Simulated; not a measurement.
Theory: DFT PBE, scalar-relativistic, plane waves, PAW. All cells share a 420 eV cutoff and Γ-centred k meshes spaced at most about 0.3 Å⁻¹ (about 0.25 or finer for metals, 2π included). No spin polarisation.

These are static total energies at zero pressure.

Question: Which of these relaxed structures of Mo2Se2S is the lowest in energy?
A.

```xyz
10
Lattice="6.3562 0.0000 0.0000 0.0000 3.3065 0.0000 -1.9759 0.0000 8.8396" Properties=species:S:1:pos:R:3 pbc="T T T"
Mo   -0.5714    2.4799    5.4310
Mo    4.9516    0.8266    3.4086
Mo    2.0095    2.4799    0.0709
Mo    2.3708    0.8266    8.7687
Se    1.6733    2.4799    7.0256
Se    2.7070    0.8266    1.8140
Se   -1.5009    0.8266    7.4337
Se    5.8812    2.4799    1.4059
S     0.7370    0.8266    4.3377
S     3.6433    2.4799    4.5019
```

B.

```xyz
5
Lattice="3.3364 0.0000 0.0000 -1.6682 2.8894 0.0000 0.0000 0.0000 10.5384" Properties=species:S:1:pos:R:3 pbc="T T T"
Mo    0.0000    1.9263    9.0377
Mo    0.0000    1.9263    1.5007
Se    0.0000    0.0000    7.3462
Se    0.0000    0.0000    3.1922
S     0.0000    0.0000    0.0000
```

C.

```xyz
20
Lattice="6.4655 0.0000 0.0000 -0.0335 6.6194 0.0000 -2.3616 -0.0318 8.6751" Properties=species:S:1:pos:R:3 pbc="T T T"
Mo    4.8616    2.3367    3.2491
Mo    4.7886    5.9215    3.1734
Mo   -0.7444    0.6453    5.4732
Mo   -0.7935    4.2644    5.4437
Mo    2.0518    2.3045    8.5773
Mo    1.9974    5.8940    8.6297
Mo    2.0418    0.9820    0.0589
Mo    2.0778    3.9956    0.0891
Se    3.4238    0.7922    4.5788
Se    3.4687    4.1372    4.3737
Se    0.6011    2.4674    4.3265
Se    0.6181    5.7729    4.0721
Se    5.9794    0.8705    1.3679
Se    5.8433    4.1196    1.3478
Se   -1.8441    2.4727    7.2784
Se   -1.8257    5.7435    7.3556
S     2.8651    2.4449    1.6961
S     2.6981    5.8254    1.5861
S     1.2453    0.7611    6.9777
S     1.3493    4.1243    7.0962
```

Answer: C. The next of these, A, lies 15 meV/atom higher. Forms: C P1; A P2_1/m; B P-6m2. Counting S or Se atoms around Mo (for each partner element, those within 1.25 times its shortest distance or 1.15 times the sum of covalent radii, where it is the nearest in units of that sum or under 1.3): C has Mo 6; A has Mo 6; B has Mo 6. Origin: A and B, invented; C, invented, then shaken at random and relaxed again.

For metals, differences of a few meV/atom aren't resolved. No dispersion correction is applied, so the spacing and binding between layers, chains or molecules are poorly described (P-6m2), and this can change margins and order among such cells. Cells relaxed within their symmetry can be saddle points. Some types were kept out of the candidates beforehand, so the set may lack a known form.
